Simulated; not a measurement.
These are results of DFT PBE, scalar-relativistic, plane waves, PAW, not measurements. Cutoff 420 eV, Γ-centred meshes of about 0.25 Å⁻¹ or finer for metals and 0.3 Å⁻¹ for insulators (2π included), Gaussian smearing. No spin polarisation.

Temperature and zero-point effects are left out.

Compare these two cells of SnBrCl3, each relaxed at this level.

A.

```
Sn Br Cl
1.0
     8.58869    0.00000    0.00000
    -4.29435    7.43803    0.00000
     0.00000    0.00000    8.02442
Sn Br Cl
2 2 6
Cartesian
  0.0000 4.9587 6.3991
  4.2943 2.4793 1.6253
  0.0000 4.9587 0.8413
  4.2943 2.4793 7.1831
  0.0000 2.7795 5.5959
  -1.8872 6.0483 5.5959
  1.8872 6.0483 5.5959
  6.1815 1.3898 2.4285
  2.4072 1.3898 2.4285
  4.2943 4.6585 2.4285
```

B.

```
Sn Br Cl
1.0
     8.83459    0.00000    0.00000
    -4.41730    7.65098    0.00000
     0.00000    0.00000    7.29531
Sn Br Cl
2 2 6
Direct
  0.66667 0.33333 0.50526
  0.33333 0.66667 0.00526
  0.66667 0.33333 0.84254
  0.33333 0.66667 0.34254
  0.38266 0.19133 0.39206
  0.80867 0.19133 0.39206
  0.80867 0.61734 0.39206
  0.19133 0.38266 0.89206
  0.19133 0.80867 0.89206
  0.61734 0.80867 0.89206
```

Question: Which would you expect to be lower, and how large is the difference?

Answer: They are level within the accuracy (under 1 meV/atom apart). A has space group P-3m1 (No. 164), 51.3 Å³/atom and a gap of 3.17 eV on its mesh; B has space group P6_3mc (No. 186), 49.3 Å³/atom and a gap of 3.18 eV. In A, around Sn lie 3 Cl at 2.32 Å and 1 Br at 2.47 Å; Br has 1 Sn at 2.47 Å; Cl is surrounded by 1 Sn at 2.32 Å. In B, around Sn lie 3 Cl at 2.32 Å and 1 Br at 2.46 Å; Br is surrounded by 1 Sn at 2.46 Å; Cl is surrounded by 1 Sn at 2.32 Å. Both come from trial cells of a structure search.

Weakly bound directions are ill-defined at this level, which has no dispersion term (P-3m1, P6_3mc), and this can change margins and order among such cells. Kohn–Sham gaps at this level usually fall short of measured ones. Cells relaxed within their symmetry can be saddle points.

Cost: of two of the runs behind this (PBE cell relaxation; inputs of 10 atoms), the shorter took 78 s of wall time and the longer 86 s, on one thread of Intel Xeon at 2.5 GHz (Skylake/Cascade Lake). Launch command: `dft run input.yaml --threads 1 --pin off --max-ram 2560MiB --backend cpu --events-out ev --progress --plain --runs-dir out`. The hosts were shared, so the times are rough. The program was a development build.
